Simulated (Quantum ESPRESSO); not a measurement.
An input for Quantum ESPRESSO 7.5 (PrO):

Contents of pw.in:

```
&CONTROL
  calculation = 'scf'
  prefix = 'pwscf'
  outdir = './tmp'
  pseudo_dir = './pseudo'
  tprnfor = .true.
  disk_io = 'nowf'
/
&SYSTEM
  ibrav = 0
  nat = 2
  ntyp = 2
  ecutwfc = 55
  ecutrho = 440
  nbnd = 19
  input_dft = 'pz'
  occupations = 'smearing'
  smearing = 'gaussian'
  degauss = 0.00367493
  nspin = 2
  starting_magnetization(1) = 0.1538
  starting_magnetization(2) = 0
  nosym = .true.
  lspinorb = .true.
/
&ELECTRONS
  conv_thr = 8d-08
  electron_maxstep = 80
  mixing_beta = 0.3
  mixing_ndim = 12
/
ATOMIC_SPECIES
Pr   140.9077 Pr.paw.z_13.atompaw.wentzcovitch.v1.2.upf
O     15.9990 O.pbe-n-kjpaw_psl.0.1.UPF
CELL_PARAMETERS angstrom
   0.0000000000    2.6113305300    2.6113305300
   2.6113305300    0.0000000000    2.6113305300
   2.6113305300    2.6113305300    0.0000000000
ATOMIC_POSITIONS crystal
Pr     0.0000000000    0.0000000000    0.0000000000
O      0.2500000000    0.2500000000    0.2500000000
K_POINTS automatic
3 3 3 0 0 0
HUBBARD {ortho-atomic}
U Pr-4f 4.0
```

Potentials or basis: SSSP 1.3 efficiency PBE.

Launch:

```console
$ OMP_NUM_THREADS=1 pw.x -in pw.in > pw.out
```

Question: What does the program do with it?

Answer: The run stopped without a result. It printed:

pw.out:

```text
This program is part of the open-source Quantum ESPRESSO suite
     for quantum simulation of materials; please cite
         "P. Giannozzi et al., J. Phys.:Condens. Matter 21 395502 (2009);
         "P. Giannozzi et al., J. Phys.:Condens. Matter 29 465901 (2017);
         "P. Giannozzi et al., J. Chem. Phys. 152 154105 (2020);
     in publications or presentations arising from this work. More details at

     file Pr.paw.z_13.atompaw.wentzcovitch.v1.2.upf: wavefunction(s)  6S 0P 5D 0D 0F renormalized
     file O.pbe-n-kjpaw_psl.0.1.UPF: wavefunction(s)  2P renormalized

     IMPORTANT: XC functional enforced from input :
     Exchange-correlation= PZ
                           (   1   1   0   0   0   0   0)
     Any further DFT definition will be discarded
     Please, verify this is what you really want

 %%%%%%%%%%%%%%%%%%%%%%%%%%%%%%%%%%%%%%%%%%%%%%%%%%%%%%%%%%%%%%%%%%%%%%%%%%%%%%
     Error in routine setup (1):
     spin orbit requires a non collinear calculation
 %%%%%%%%%%%%%%%%%%%%%%%%%%%%%%%%%%%%%%%%%%%%%%%%%%%%%%%%%%%%%%%%%%%%%%%%%%%%%%

     stopping ...
```

The LDA+U single point behind this (2 atoms in its input) lasted 0.24 s of wall time on one thread of Arm Neoverse V1. The host was shared with other jobs, which can slow a run.
